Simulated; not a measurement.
Input

```yaml
crystal:
  lattice:
    - [1.7091012388, 0.0, 0.0]
    - [-0.8545506194, 1.4801250905, 0.0]
    - [0.0, 0.0, 6.7572124683]
  atoms:
    - { symbol: C, position: [0.3333333333, 0.6666666667, 0.25] }
    - { symbol: C, position: [0.6666666667, 0.3333333333, 0.75] }
hamiltonian:
  xc: pbesol
  pseudopotentials:
    kind: paw
    paw:
      C: "pseudopotentials/C.paw"
basis:
  ecutwfc: 420
  fft_grid_basis: typed
kpoints:
  mp_grid: { grid: [34, 34, 8], shift: [0, 0, 0] }
magnetization:
  spin_polarized: false
scf:
  occupations: { method: fermi_dirac, width: 0.1 }
```

and its output:

```
Warning: the record states the generating functional pbe (its physics header spells it `PBE`), which answers neither for hamiltonian.xc's functional nor for the pbesol family's — results may be inconsistent (PPs are generated against a specific XC)
Engine: dft, aarch64-unknown-linux-gnu
Pseudopotentials: kind: paw
Pseudopotential: C, paw, valence charge 4, recommended cutoff 420 eV (normal) 
Functional definition: PBEsol
  exchange = pbesol_x
  correlation = pbesol_c
Crystal: 2 atoms, lattice volume = 17.094 Å³
Basis set: ecut = 420 eV, 329 PW (Γ)
Bands: 8, of which v1, the nominal top of the filled ones, is band 4 counted from 1 (3 counted from 0)
Symmetry: 24 space group operations
Space group: P63/mmc (ITA 194), of the structure as read, at distance tolerance 2.6e-5 Å
k-points: 570 of 9248
Non-local potential: C, projectors of the file, l = 0: 2, l = 1: 2, l = 2: 1
PAW form: soft (Blöchl's): semilocal exchange-correlation on the pseudo side does not see the compensation charge
PAW frozen core: C, regenerated for the run's functional, and the local potential with it (the file was generated under x = pbe(κ = 0.804, μ = 0.2195149727645171), c = pbe(β = 0.06672455060314922))
PAW one-centre angular grid: C, 110 points (default); XC on 64 Gauss nodes
Initial density: superposition of atomic densities (neutral atoms: chi_scale 0, normalization atom), corrected by the library's trained network
Initial wavefunctions: pseudopotential atomic-orbital guess
Functional: x = pbesol(κ = 0.804, μ = 0.12345679012345678), c = pbesol(β = 0.046)
SCF iter   1: F=—  HF=-485.641295 eV  |F-HF|=—  |Δ(HF+E_count)|=         —  Δρ=1.33e-2  dr2=1.80e-2  ethr=1.77e-3  ⟨swp⟩=4.7  Hψ=30217  notcnv=0
SCF iter   2: F=—  HF=-485.640567 eV  |F-HF|=—  |Δ(HF+E_count)|=   7.28e-4  Δρ=7.85e-3  dr2=6.49e-3  ethr=2.25e-4  ⟨swp⟩=1.0  Hψ=9120  notcnv=0
SCF iter   3: F=—  HF=-485.641193 eV  |F-HF|=—  |Δ(HF+E_count)|=   6.26e-4  Δρ=4.59e-4  dr2=2.78e-5  ethr=8.11e-5  ⟨swp⟩=2.3  Hψ=6972  notcnv=0
SCF iter   4: F=—  HF=-485.641200 eV  |F-HF|=—  |Δ(HF+E_count)|=   7.07e-6  Δρ=1.10e-4  dr2=6.60e-7  ethr=3.48e-7  ⟨swp⟩=2.4  Hψ=7076  notcnv=0
iter 5 did not close the SCF: its close was put off for the readings that it lacked (scf_convergence_deferred on its scf_iter line)
SCF iter   5: F=-485.641200 eV  HF=-485.641200 eV  |F-HF|=1.39e-8  |Δ(HF+E_count)|=   9.57e-9  Δρ=1.87e-5  dr2=3.79e-8  ethr=8.25e-9  ⟨swp⟩=2.2  Hψ=6274  notcnv=0
SCF iter   6: F=-485.641200 eV  HF=-485.641200 eV  |F-HF|=1.97e-10  |Δ(HF+E_count)|=   5.13e-9  Δρ=1.58e-6  dr2=3.55e-10  ethr=4.74e-10  ⟨swp⟩=1.0  Hψ=13639  notcnv=0
SCF 1 converged in 6 iterations: F = -485.641200 eV  dr2 = 3.55e-10
SCF converged after 6 iterations
Free energy (F): -485.641200 eV
Harris-Foulkes:  -485.641200 eV  (|F-HF|=1.97e-10)
Internal energy: -485.622003 eV  (E = F + TS)
E sigma→0 (E₀):  -485.631601 eV
Entropy (-TS):   -0.019196 eV (-9.598 meV/atom)
Fermi energy:    8.345225 eV
--- Per-component energies (eV) ---
  E_band       = -7.338107
  E_kinetic    = 171.821637
  E_local      = -260.905475  (includes V_loc(G=0)·N_el)
  E_nonlocal   = 53.814625
  E_hartree    = 77.604067
  E_xc         = -93.579433
  E_vxc        = -116.262307  (∫ρ·V_xc dr)
  E_paw        = -188.665648  (= ΣΔE_a)
  E_vpaw       = -11.014474  (= ΣTr[D̂ρ^β])
  E_aug_tail   = 0.000010  (compensation charges beyond the density's cutoff)
  E_ewald      = -245.753989
  E_core_change = 0.042201  (= ΣΔE_core)
  E_smearing   = -0.019196  (= −TS)
  E_closure    = 0.000000  (closes the sum)
  Σ components = -485.641200   (vs F -485.641200, Δ=0.00e0)
```

Timing: the run behind this (2 atoms in its input) took 1.8 s of wall time on 2 threads (processor not recorded). The program was a development build.
